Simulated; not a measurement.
Put Nb3B4 in Pm-3m (No. 221): Nb on 3d; B on 1a and 3c.

All numbers below come from DFT PBE, scalar-relativistic, plane waves, PAW. Cutoff 420 eV, Γ-centred mesh, Gaussian smearing, no spin polarisation.

The zero of energy is the elements' standard structures at the same level; no fitted shifts are applied.

Question: Predict the relaxed structure.

Answer:

Space group Pm-3m (No. 221). a = 4.586 Å, b = 4.586 Å, c = 4.586 Å, α = 90.00°, β = 90.00°, γ = 90.00°
| atom | site | symmetry | x | y | z |
| --- | --- | --- | --- | --- | --- |
| Nb | 3d | 4/mm.m | 0.5000 | 0.0000 | 0.0000 |
| B | 1a | m-3m | 0.0000 | 0.0000 | 0.0000 |
| B | 3c | 4/mm.m | 0.0000 | 0.5000 | 0.5000 |

Nb is surrounded by 6 B at 2.29 Å; around B on a site of symmetry m-3m lie 6 Nb at 2.29 Å; B on a site of symmetry 4/mmm has 4 Nb at 2.29 Å.

Question: And its energy and gap?

Answer: The formation energy is +0.19 eV/atom. The gap on the 8×8×8 mesh of the 7-atom cell is 0 eV (a metal). It can't be a ground state, since the elements alone are lower.

The last run used Gaussian smearing of 0.10 eV. A structure relaxed within its symmetry needn't be a true minimum.

Wall time of the runs with 7 atoms in the input, where recorded: PBE single point (2 runs), 3.2 to 16 s each; PBE cell relaxation (2 runs), 21 to 47 s each. They ran on one thread of Arm Neoverse N1. Each time covers all that its run computed. The hosts were shared with other jobs. The program was a development build.
